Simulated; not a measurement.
Method: DFT PBE, scalar-relativistic, plane waves, PAW. All cells share a 420 eV cutoff and Γ-centred k meshes spaced at most about 0.3 Å⁻¹ (about 0.25 or finer for metals, 2π included). No spin polarisation.

Temperature and zero-point effects are left out.

Compare these two cells of Cs₂In, each relaxed at this level.

A.

```yaml
crystal:
  lattice:
    - [2.57264, 1.48531, 10.03756]
    - [-2.57264, 1.48531, 10.03756]
    - [0.00000, -2.97063, 10.03756]
  atoms:
    - { symbol: Cs, position: [0.75381, 0.75381, 0.75381] }
    - { symbol: Cs, position: [0.24619, 0.24619, 0.24619] }
    - { symbol: In, position: [0.00000, 0.00000, 0.00000] }
```

B.

```yaml
crystal:
  lattice:
    - [0.00000, 5.66734, 5.66734]
    - [5.66734, 0.00000, 5.66734]
    - [5.66734, 5.66734, 0.00000]
  atoms:
    - { symbol: Cs, position: [0.62500, 0.62500, 0.62500] }
    - { symbol: Cs, position: [0.12500, 0.62500, 0.62500] }
    - { symbol: Cs, position: [0.62500, 0.12500, 0.62500] }
    - { symbol: Cs, position: [0.62500, 0.62500, 0.12500] }
    - { symbol: In, position: [0.00000, 0.00000, 0.00000] }
    - { symbol: In, position: [0.25000, 0.25000, 0.25000] }
```

Question: Which is lower in energy, and by how much?

Answer: A is lower, by 200 meV/atom. A has the cadmium chloride type, space group R-3m (No. 166), 76.7 Å³/atom and no gap on its mesh; B has the cubic Laves (C15) type, space group Fd-3m (No. 227), 60.7 Å³/atom and no gap. Counting all near atoms (those within 1.25 times the shortest distance at each site; a plus sign parts nearer from farther groups), A has Cs 3, In 6 and B has Cs 6+6, In 16. The lower one is the more open, so pressure narrows the difference. Even the lower one lies +0.17 eV/atom against the reference forms of the elements (uncorrected), so neither is stable at this level. In A, around Cs lie 3 In at 3.96 Å and 6 Cs at 5.15 Å; In is surrounded by 6 Cs at 3.96 Å. In B, Cs has 6 Cs at 4.01 Å and 6 In at 4.70 Å; around In lie 12 Cs at 4.70 Å and 4 In at 4.91 Å. Both come from invented guesses.

Cells relaxed within their symmetry can be saddle points.
